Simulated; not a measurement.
# GeW: competing structures

Method: DFT PBE, scalar-relativistic, plane waves, PAW. Settings: cutoff 420 eV, Γ-centred meshes spaced at most about 0.3 Å⁻¹, and about 0.25 Å⁻¹ or finer for metals (2π included), Gaussian smearing. No spin polarisation.

Energies over the elements count from the elements' standard structures at the same level, with no fitted energy shifts.

These are static total energies at zero pressure. Larger cells and other orderings weren't all tried, so the list isn't exhaustive. Spin–orbit coupling, which can matter for W, is left out.

Invented guesses were relaxed alike, and ends that match in structure were merged. ΔE counts from the first row. Coordination counts Ge atoms around W (those within 1.25 times the shortest such distance or 1.15 times the sum of covalent radii). The ends were matched against large subsets of the Crystallography Open Database and the Materials Project, so a missing match doesn't prove that a structure is unreported.

```tsv
#	reached from	type and space group	atoms	Å³/atom	coordination	ΔE (meV/atom)	gap on mesh (eV)	in databases
1	tungsten carbide type (P-6m2)	tungsten carbide, P-6m2 (No. 187)	2	16.1	W 6	0	0.00	no match
2	TeRh type (P6_3/mmc)	P6_3/mmc (No. 194)	4	16.1	W 6	23	0.00	no match
3	YbAu type (Pm-3m)	caesium chloride, Pm-3m (No. 221)	2	15.4	W 8	197	0.00	no match
4	random cell	rock salt, Fm-3m (No. 225)	2	17.1	W 6	654	0.00	no match
5	CuSn type (P6_3/mmc)	anti-nickel arsenide, P6_3/mmc (No. 194)	4	17.1	W 6	683	0.00	no match
6	ZnO type (F-43m)	zinc blende, F-43m (No. 216)	2	23.2	W 4	1403	0.00	no match
```

The lowest: Space group P-6m2 (No. 187), hexagonal, a = 3.212 Å, c = 3.609 Å. Ge is surrounded by 6 W at 2.59 Å; W is surrounded by 6 Ge at 2.59 Å. Its energy over the elements is +0.22 eV/atom. A positive value: parting into the elements would lower its energy. An observed structure of this formula, if there is one, may be missing.

```
Ge W
1.0
     3.21195    0.00000    0.00000
    -1.60598    2.78163    0.00000
     0.00000    0.00000    3.60886
Ge W
1 1
Direct
  0.00000 0.00000 0.00000
  0.66667 0.33333 0.50000
```

The second: Space group P6_3/mmc (No. 194), hexagonal, a = 3.191 Å, c = 7.297 Å. Around Ge lie 6 W at 2.59 Å and 6 Ge at 3.19 Å; W is surrounded by 6 Ge at 2.59 Å. Counting Ge atoms around W, the first and the second both have W 6. Shaken at random and relaxed again, row 3 came back. Cells without such a test can be saddle points.

```xyz
4
Lattice="3.1908 0.0000 0.0000 -1.5954 2.7633 0.0000 0.0000 0.0000 7.2973" Properties=species:S:1:pos:R:3 pbc="T T T"
Ge    0.0000    1.8422    1.8243
Ge    1.5954    0.9211    5.4730
W     0.0000    0.0000    0.0000
W     0.0000    0.0000    3.6486
```

Some types were kept out of the candidates beforehand, so the set may lack a known form.
